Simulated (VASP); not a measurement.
# Adsorption of TaF5 on the (1 0 0) face of ZnSe, part 3 of 11

Does TaF5 stick to the (1 0 0) face of ZnSe, and does it stay whole? The molecule starts over a bridge site, flat. The start is a cell from a database of measured crystal structures.

VASP 6.6.1, plane waves and PAW; the level of theory is named at each step.

So far. Step 2 (Relaxing the slab): The run ended after 33 ionic steps, 1.065 eV below its first step, once the forces on the free atoms met EDIFFG = -0.03. Step 3 (Potential and states of the slab): The vacuum level lies 5.44 eV above the highest filled level at the upper face; the two faces differ by 0.37 eV, the step that the slab's dipole of 0.107 e·Å makes.

**4. The free molecule**

This step: PBE with D3(BJ); plane waves and PAW (Ta_pv, F) (VASP 6.6.1).

System of this step: TaF5. The cell holds 6 atoms: 1 Ta and 5 F. Its edges and angles: a = 14.000 Å, b = 15.500 Å, c = 16.000 Å, α = 90.0°, β = 90.0°, γ = 90.0°. Vacuum lies along a, b and c.

The adsorption energy needs the molecule on its own, relaxed in a large box with the same cutoff and functional.

File INCAR:

```
SYSTEM = TaF5
PREC = Normal
ENCUT = 400
EDIFF = 1E-05
NELM = 120
ISMEAR = 0
SIGMA = 0.01
LREAL = Auto
ALGO = Fast
GGA = PE
IVDW = 12
NBANDS = 29
LORBIT = 11
LWAVE = .FALSE.
LCHARG = .FALSE.
NCORE = 4
IBRION = 2
NSW = 40
ISIF = 2
EDIFFG = -0.03
POTIM = 0.4
MAXMIX = 40
ISYM = 0
```

File POSCAR:

```
TaF5
1.0
   14.0000000000      0.0000000000      0.0000000000
    0.0000000000     15.5000000000      0.0000000000
    0.0000000000      0.0000000000     16.0000000000
Ta F
1 5
Direct
    0.5330993900      0.5000000000      0.5000031300
    0.4007018200      0.4900379900      0.5000031300
    0.5992981800      0.5049810000      0.3993281200
    0.5992981800      0.5049810000      0.6006718800
    0.5441287600      0.3804151000      0.5000031300
    0.5220700300      0.6195849000      0.5000031300
```

File KPOINTS:

```
Automatic mesh
0
Gamma
1 1 1
0 0 0
```

Potentials, in the order of the species: Ta_pv and F (PBE family, release 64).

Command:

```sh
$ mpirun -np 4 vasp_gam
```

What it wrote:

```text
[banner, memory and clock lines left out]
running    4 mpi-ranks, on    1 nodes
 distrk:  each k-point on    4 cores,    1 groups
 distr:  one band on    4 cores,    1 groups

 POSCAR found type information on POSCAR TaF
 POSCAR found :  2 types and       6 ions
|                                                                             |
|               ----> ADVICE to this user running VASP <----                  |
|                                                                             |
|     You have a (more or less) 'small supercell' and for smaller cells       |
|     it is recommended to use the reciprocal-space projection scheme!        |
|     The real-space optimization is not efficient for small cells and it     |
|     is also less accurate ...                                               |
|     Therefore, set LREAL=.FALSE. in the INCAR file.                         |
|                                                                             |

 LDA part: xc-table for (Slater+PW92), standard interpolation
 POSCAR, INCAR and KPOINTS ok, starting setup
 FFT: planning ... GRIDC
 FFT: planning ... GRID_SOFT
 FFT: planning ... GRID
 WAVECAR not read
 entering main loop
       N       E                     dE             d eps       ncg     rms          rms(c)
DAV:   1     0.545122998533E+03    0.54512E+03   -0.12537E+04    74   0.774E+02
DAV:   2     0.266700784966E+03   -0.27842E+03   -0.26530E+03    92   0.163E+02
DAV:   3     0.898663387797E+01   -0.25771E+03   -0.24613E+03    92   0.136E+02
DAV:   4    -0.451659821324E+02   -0.54153E+02   -0.54066E+02    63   0.790E+01
DAV:   5    -0.464176804007E+02   -0.12517E+01   -0.12477E+01    68   0.138E+01    0.398E+01
RMM:   6    -0.394603356914E+02    0.69573E+01   -0.31248E+01    62   0.289E+01    0.174E+01
RMM:   7    -0.397618707001E+02   -0.30154E+00   -0.82338E+00    62   0.105E+01    0.580E+00
RMM:   8    -0.396241240230E+02    0.13775E+00   -0.85110E-01    60   0.564E+00    0.137E+00
RMM:   9    -0.396219866348E+02    0.21374E-02   -0.77148E-02    66   0.146E+00    0.368E-01
RMM:  10    -0.396231038205E+02   -0.11172E-02   -0.16680E-02    59   0.714E-01    0.196E-01
RMM:  11    -0.396257940920E+02   -0.26903E-02   -0.10604E-02    67   0.409E-01    0.115E-01
RMM:  12    -0.396273439286E+02   -0.15498E-02   -0.38207E-03    66   0.310E-01    0.125E-01
RMM:  13    -0.396284985088E+02   -0.11546E-02   -0.86014E-04    66   0.164E-01    0.241E-02
RMM:  14    -0.396291127072E+02   -0.61420E-03   -0.41129E-04    63   0.903E-02    0.229E-02
RMM:  15    -0.396297743487E+02   -0.66164E-03   -0.15596E-04    62   0.594E-02    0.717E-03
RMM:  16    -0.396299664114E+02   -0.19206E-03   -0.55244E-05    48   0.293E-02    0.510E-03
RMM:  17    -0.396300448192E+02   -0.78408E-04   -0.20007E-05    37   0.181E-02    0.356E-03
RMM:  18    -0.396301736891E+02   -0.12887E-03   -0.87674E-06    35   0.140E-02    0.365E-03
RMM:  19    -0.396302393376E+02   -0.65649E-04   -0.42411E-06    32   0.102E-02    0.172E-03
RMM:  20    -0.396302698399E+02   -0.30502E-04   -0.16962E-06    30   0.649E-03    0.157E-03
RMM:  21    -0.396302919609E+02   -0.22121E-04   -0.14522E-06    27   0.571E-03    0.740E-04
RMM:  22    -0.396302950248E+02   -0.30640E-05   -0.14670E-07    15   0.376E-03
   1 F= -.39720636E+02 E0= -.39720636E+02  d E =-.397206E+02
 curvature:   0.00 expect dE= 0.000E+00 dE for cont linesearch  0.000E+00
 trial: gam= 0.00000 g(F)=  0.120E+00 g(S)=  0.000E+00 ort = 0.000E+00 (trialstep = 0.100E+01)
 search vector abs. value=  0.120E+00
 bond charge predicted
       N       E                     dE             d eps       ncg     rms          rms(c)
DAV:   1    -0.396153088054E+02    0.14983E-01   -0.35564E+01    68   0.377E+01    0.333E+00
RMM:   2    -0.396795638056E+02   -0.64255E-01   -0.63821E-01    60   0.482E+00    0.195E+00
RMM:   3    -0.396830186513E+02   -0.34548E-02   -0.34973E-01    61   0.357E+00    0.741E-01
RMM:   4    -0.396687540914E+02    0.14265E-01   -0.38182E-02    59   0.133E+00    0.328E-01
RMM:   5    -0.396688187579E+02   -0.64667E-04   -0.66794E-03    61   0.455E-01    0.235E-01
RMM:   6    -0.396711537809E+02   -0.23350E-02   -0.37699E-03    63   0.338E-01    0.227E-01
RMM:   7    -0.396706150797E+02    0.53870E-03   -0.16083E-03    63   0.227E-01    0.869E-02
RMM:   8    -0.396708955828E+02   -0.28050E-03   -0.10357E-03    62   0.158E-01    0.516E-02
RMM:   9    -0.396710324206E+02   -0.13684E-03   -0.10149E-04    53   0.619E-02    0.218E-02
RMM:  10    -0.396711122605E+02   -0.79840E-04   -0.56446E-05    45   0.387E-02    0.124E-02
RMM:  11    -0.396711447686E+02   -0.32508E-04   -0.84707E-06    36   0.134E-02    0.934E-03
RMM:  12    -0.396711841517E+02   -0.39383E-04   -0.47546E-06    32   0.977E-03    0.808E-03
RMM:  13    -0.396711955459E+02   -0.11394E-04   -0.23407E-06    35   0.786E-03    0.338E-03
RMM:  14    -0.396712109398E+02   -0.15394E-04   -0.11491E-06    25   0.531E-03    0.317E-03
RMM:  15    -0.396712170299E+02   -0.60900E-05   -0.35221E-07    19   0.431E-03
   2 F= -.39760861E+02 E0= -.39760861E+02  d E =-.402255E-01
[...]
3 F= -.39764958E+02 E0= -.39764958E+02  d E =-.443225E-01
 curvature:  -0.39 expect dE=-0.546E-03 dE for cont linesearch -0.507E-10
 trial: gam= 0.01170 g(F)=  0.141E-02 g(S)=  0.000E+00 ort = 0.397E-05 (trialstep = 0.952E+00)
 search vector abs. value=  0.143E-02
 bond charge predicted
       N       E                     dE             d eps       ncg     rms          rms(c)
DAV:   1    -0.396751709756E+02   -0.31701E-04   -0.37502E-01    58   0.436E+00    0.301E-01
RMM:   2    -0.396754880979E+02   -0.31712E-03   -0.66219E-03    58   0.531E-01    0.144E-01
RMM:   3    -0.396755062391E+02   -0.18141E-04   -0.10336E-03    59   0.208E-01    0.199E-01
RMM:   4    -0.396755708567E+02   -0.64618E-04   -0.45008E-04    58   0.129E-01    0.165E-01
RMM:   5    -0.396756506107E+02   -0.79754E-04   -0.13107E-03    68   0.188E-01    0.105E-01
RMM:   6    -0.396755634834E+02    0.87127E-04   -0.25899E-04    52   0.888E-02    0.490E-02
RMM:   7    -0.396755794803E+02   -0.15997E-04   -0.19360E-04    54   0.745E-02    0.921E-03
RMM:   8    -0.396756210372E+02   -0.41557E-04   -0.14122E-05    37   0.202E-02    0.917E-03
RMM:   9    -0.396756443145E+02   -0.23277E-04   -0.14181E-05    37   0.175E-02    0.954E-03
RMM:  10    -0.396756549620E+02   -0.10648E-04   -0.25457E-06    29   0.806E-03    0.672E-03
RMM:  11    -0.396756597767E+02   -0.48147E-05   -0.54812E-07    20   0.497E-03
   4 F= -.39765531E+02 E0= -.39765531E+02  d E =-.573339E-03
 trial-energy change:   -0.000573  1 .order   -0.000580   -0.001345    0.000184
 step:   0.8371(harm=  0.8371)  dis= 0.00319  next Energy=   -39.765550 (dE=-0.591E-03)
 reached required accuracy - stopping structural energy minimisation
```

The job ended after 33 s (4 MPI ranks of Intel Xeon 6975P-C (Granite Rapids), shared host; peak memory 1.5 GiB; 2.1 min of CPU time).

OUTCAR, selected parts (step 4):

```text
 Found      1 irreducible k-points:

   k-points           NKPTS =      1   k-points in BZ     NKDIM =      1   number of bands    NBANDS=     29

   dimension x,y,z NGX =    70 NGY =   80 NGZ =   80
   dimension x,y,z NGXF=   140 NGYF=  160 NGZF=  160

   ENCUT  =  400.0 eV  29.40 Ry    5.42 a.u.  22.83 25.28 26.09*2*pi/ulx,y,z

   NELECT =      46.0000    total number of electrons

 Edisp (eV)   -0.08981

 E-fermi : -10.0052

 k-point     1 :       0.0000    0.0000    0.0000
  band No.  band energies     occupation
    ...
     19     -10.3209      2.00000
     20     -10.3204      2.00000
     21     -10.2714      2.00000
     22     -10.0711      2.00000
     23     -10.0701      2.00000
     24      -3.4813      0.00000
     25      -3.4804      0.00000
     26      -2.4108      0.00000
     27      -2.4082      0.00000
     28      -1.4094      0.00000
    ...

 Edisp (eV)   -0.08987

  Total      -5.77827    -5.97233    -5.75812     0.00729     0.00026     0.00373
  in kB      -2.66642    -2.75597    -2.65712     0.00336     0.00012     0.00172
  external pressure =       -2.69 kB  Pullay stress =        0.00 kB

  energy-cutoff  :      400.00
  volume of cell :     3472.00
      direct lattice vectors                 reciprocal lattice vectors
    14.000000000  0.000000000  0.000000000     0.071428571  0.000000000  0.000000000
     0.000000000 15.500000000  0.000000000     0.000000000  0.064516129  0.000000000
     0.000000000  0.000000000 16.000000000     0.000000000  0.000000000  0.062500000

 POSITION                                       TOTAL-FORCE (eV/Angst)
 -----------------------------------------------------------------------------------
      7.46311      7.74998      8.00009        -0.009388      0.003031     -0.004742
      5.60663      7.59496      8.00005        -0.018735     -0.005773      0.000237
      8.39209      7.82745      6.38749         0.015780      0.001382     -0.006741
      8.39208      7.82745      9.61250         0.018049      0.001517      0.011098
      7.62034      5.85931      8.00004        -0.007423     -0.000634      0.000080
      7.30611      9.64084      8.00004         0.001717      0.000476      0.000068
 -----------------------------------------------------------------------------------
    total drift:                                0.004441      0.003082     -0.000188

  FREE ENERGIE OF THE ION-ELECTRON SYSTEM (eV)
  ---------------------------------------------------
  free  energy   TOTEN  =       -39.7655314788 eV

  energy  without entropy=      -39.7655314788  energy(sigma->0) =      -39.76553148

 total charge
# of ion       s       p       d       tot
------------------------------------------
    1        0.348   6.333   2.154   8.835
    2        1.784   4.351   0.000   6.135
    3        1.784   4.351   0.000   6.135
    4        1.784   4.351   0.000   6.135
    5        1.783   4.354   0.000   6.136
    6        1.782   4.354   0.000   6.136
--------------------------------------------------
tot          9.266  28.093   2.154  39.512

[... 1 part as in an earlier step ...]

[... 3 further parts left out ...]
```

CONTCAR:

```
TaF5
   1.00000000000000
    14.0000000000000000    0.0000000000000000    0.0000000000000000
     0.0000000000000000   15.5000000000000000    0.0000000000000000
     0.0000000000000000    0.0000000000000000   16.0000000000000000
  Ta              F
     1     5
Direct
     0.5330793255503229    0.4999986999334758    0.5000055676045536
     0.4004736291569252    0.4899973346849302    0.5000030002389170
     0.5994346773664432    0.5049970241475706    0.3992179780644620
     0.5994342467024344    0.5049970054654594    0.6007810122652349
     0.5443097006407009    0.3780200929891941    0.5000022814689493
     0.5218647805831697    0.6219898327793690    0.5000026803578959
```

Step by step:

| step | energy less that of the first step (eV) | largest force (eV/Å) |
| --- | --- | --- |
| 1 | 0.0000 | 1.2187 |
| 2 | -0.0402 | 0.3040 |
| 3 | -0.0443 | 0.1133 |
| 4 | -0.0449 | 0.0212 |

The atoms that moved most (Å):

| atom | dx | dy | dz | length |
| --- | --- | --- | --- | --- |
| F6 | -0.003 | 0.037 | 0.000 | 0.037 |
| F5 | 0.003 | -0.037 | 0.000 | 0.037 |

The relaxed structure:

```
Ta F
1.0
    14.00000    0.00000    0.00000
     0.00000   15.50000    0.00000
     0.00000    0.00000   16.00000
Ta F
1 5
Direct
  0.53308 0.50000 0.50001
  0.40047 0.49000 0.50000
  0.59943 0.50500 0.39922
  0.59943 0.50500 0.60078
  0.54431 0.37802 0.50000
  0.52186 0.62199 0.50000
```

This step gave:

```
electronic cycles                                     : 54
electrons                                             : 46
free energy (TOTEN)                                   : -39.77 eV
gap between the highest filled and lowest empty level : 6.589 eV
```

The run ended after 4 ionic steps, 0.045 eV below its first step, once the forces on the free atoms met EDIFFG = -0.03.

Energy at zero smearing: -39.76553 eV.

[end of part 3 of 11]

[Lines on the potential files, build, host, timing and source positions are cut from VASP's logs without a mark.]

[Logs are printed without paths, hosts, clocks, repeated set-up lines and the standing remarks that a program may print on its own settings, such as how far it seeks lower states.]

[Hosts, paths, dates, database ids (printed as entryN), source tags and the programs' standing remarks are cut or masked in the printed files.]

[Runs that stopped without an error message from VASP are left out.]

[In band tables of VASP the shares of atoms and orbitals are scaled to a sum of 1 inside the atoms' spheres.]
